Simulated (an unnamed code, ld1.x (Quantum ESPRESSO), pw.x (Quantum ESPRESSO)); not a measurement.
Equation-of-state test of one ultrasoft potential (vanadium (V))

```json
{
 "Element": "V (Z = 23)",
 "Generator": "ld1.x (Quantum ESPRESSO) 7.5",
 "Type": "ultrasoft",
 "Functional": "PBE",
 "Relativity": "scalar-relativistic",
 "Frozen core": "[Ne]",
 "Valence charge": "13",
 "Reference configuration": "3s2 3p6 3d3 4s2 4p0",
 "Partial waves": "3s (bound): rcut 1.25, rcutus 1.40 bohr; 4s (bound): rcut 1.25, rcutus 1.40 bohr; 3p (bound): rcut 1.40, rcutus 1.80 bohr; 4p (bound, empty): rcut 1.40, rcutus 1.80 bohr; 3d (bound): rcut 1.20, rcutus 1.60 bohr; 3d channel at 3.85 Ry: rcut 1.20, rcutus 1.60 bohr",
 "Local potential": "all-electron potential smoothed inside 1.80 bohr (lloc = -1)",
 "Core correction": "a·sin(br)/r model core inside 1.40 bohr",
 "Augmentation charge": "PSQ, inside the norm-conserving radii"
}
```

Atomic tests: cutoffs needed: 40 Ry and 70 Ry (the cutoffs (Ry, on a coarse ladder) from which the occupation-weighted sum of valence levels, in a spherical-Bessel basis at the reference potential, stays within 10 and 1 mRy of its value at 400 Ry); ghost test: no extra level below or beside the all-electron valence levels (s, p, d, f tested) (spherical-Bessel basis up to 400 Ry, 20 bohr box); largest excitation error: +180 meV (all-electron minus pseudo) for 3s2 3p6 3d1 4s0 4p0, out of 7 test configurations.

Crystal test: sc V in pw.x 7.5, no spin, 13³ k-points, Fermi–Dirac smearing 0.01 Ry, cutoffs 85/680 Ry. The lattice is a test structure that the element need not adopt, and mesh and smearing are coarse.

pw.x input:

```
&control
  calculation='scf', prefix='x', pseudo_dir='./', outdir='./tmp', tstress=.true., disk_io='none'
/
&system
  ibrav=0, nat=1, ntyp=1, ecutwfc=85, ecutrho=680, nbnd=14,
  occupations='smearing', smearing='fd', degauss=0.01
/
&electrons
  conv_thr=1e-09, mixing_beta=0.4, electron_maxstep=70
/
ATOMIC_SPECIES
V 1.0 V.UPF
CELL_PARAMETERS angstrom
  2.44314340 0.00000000 0.00000000
  0.00000000 2.44314340 0.00000000
  0.00000000 0.00000000 2.44314340
ATOMIC_POSITIONS crystal
V 0.0000 0.0000 0.0000
K_POINTS automatic
13 13 13 0 0 0
```

```bash
pw.x < V.scf.in > V.scf.out
```

**Question.** How does the run end?

**Answer.** It converges; the pressure is 2.91 GPa against 1.01 GPa from all-electron LAPW.  The log shows:

```
     scf convergence threshold =      1.0E-09
     Exchange-correlation= PBE
     number of k points=    84  Fermi-Dirac smearing, width (Ry)=  0.0100
     iteration #  1     ecut=    85.00 Ry     beta= 0.40
     total energy              =    -143.61296411 Ry
     estimated scf accuracy    <       0.09424467 Ry
     iteration #  2     ecut=    85.00 Ry     beta= 0.40
     total energy              =    -143.62635993 Ry
     estimated scf accuracy    <       0.01051395 Ry
     iteration #  3     ecut=    85.00 Ry     beta= 0.40
     total energy              =    -143.62847304 Ry
     estimated scf accuracy    <       0.00229136 Ry
     iteration #  4     ecut=    85.00 Ry     beta= 0.40
     total energy              =    -143.62873834 Ry
     estimated scf accuracy    <       0.00021261 Ry
     [... 3 iterations left out ...]
     iteration #  8     ecut=    85.00 Ry     beta= 0.40
     total energy              =    -143.62880849 Ry
     estimated scf accuracy    <       0.00000021 Ry
     iteration #  9     ecut=    85.00 Ry     beta= 0.40
     total energy              =    -143.62880850 Ry
     estimated scf accuracy    <       0.00000003 Ry
     iteration # 10     ecut=    85.00 Ry     beta= 0.40
     total energy              =    -143.62880851 Ry
     estimated scf accuracy    <          2.2E-09 Ry
     iteration # 11     ecut=    85.00 Ry     beta= 0.40
     the Fermi energy is    15.3083 ev
!    total energy              =    -143.62880851 Ry
     estimated scf accuracy    <          5.1E-10 Ry
     smearing contrib. (-TS)   =      -0.00586793 Ry
     The total energy is F=E-TS. E is the sum of the following terms:
     one-electron contribution =     -55.50241741 Ry
     hartree contribution      =      32.96938140 Ry
     xc contribution           =     -17.23099676 Ry
     ewald contribution        =    -103.85890782 Ry
     convergence has been achieved in  11 iterations
          total   stress  (Ry/bohr**3)                   (kbar)     P=       29.07
     Message from routine punch:
     Nothing written, as per user request (disk_io='none')
```

Time and hardware: one of the runs behind this took 2 s of wall time on one thread of Arm Neoverse V1. The machine was shared with other jobs.
